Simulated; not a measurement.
Structures of CaNb3: which is lowest?

Plane-wave DFT with scalar-relativistic PAW potentials, cutoff 420 eV, Γ-centred meshes chosen by cell and gap, Gaussian smearing with energies taken to zero width. Every cell was relaxed (cell and atoms) in a run of its own, within the symmetry of its start. Functional: PBE.

Relaxed structures (starts from databases or built by putting these elements on another compound's sites):
A. Pm-3m, 4 atoms in the computed cell, a = 4.352 Å; sites (symmetry × multiplicity) Ca m-3m × 1, Nb 4/mm.m × 3; start: built
B. Fm-3m, 4 atoms in the computed cell, a = 6.879 Å; sites (symmetry × multiplicity) Ca m-3m × 4, Nb -43m × 8 + m-3m × 4; start: built
C. P2/m, 4 atoms in the computed cell, a = 3.035 Å, b = 4.624 Å, c = 6.401 Å, β = 100.3°; sites (symmetry × multiplicity) Ca 2/m × 1, Nb 2/m × 1 + m × 2; start: built

Rank them by energy. Could pressure change the order?

```csv
structure,group,E − E(lowest) (meV/atom),V (Å³/atom),gap on mesh (eV)
C,P2/m,0.0,22.09,0.00
B,Fm-3m,193,20.35,0.00
A,Pm-3m,302,20.60,0.00
```

C is lowest, 193 meV/atom under B. B is denser by 1.75 Å³/atom, so pressure favours it: ΔE/ΔV, with ΔE in eV and 1 eV/Å³ = 160.2 GPa, gives about 18 GPa for equal enthalpy if both cells were rigid; at such pressures compression changes ΔV much, so this is a scale only. Other structures may lie lower than all of these, and vibrations aren't counted.

Timing: 3 timed runs behind this (PBE cell relaxation; inputs of 4 atoms) took 11 to 86 s of wall time each, on one thread of AMD EPYC 9R45 (Zen 5). Launch command: `dft run input.yaml --threads 1 --pin off --max-ram 2560MiB --backend cpu --events-out ev --progress --plain --runs-dir out`. The hosts were shared, so the times are rough. The program was a development build.
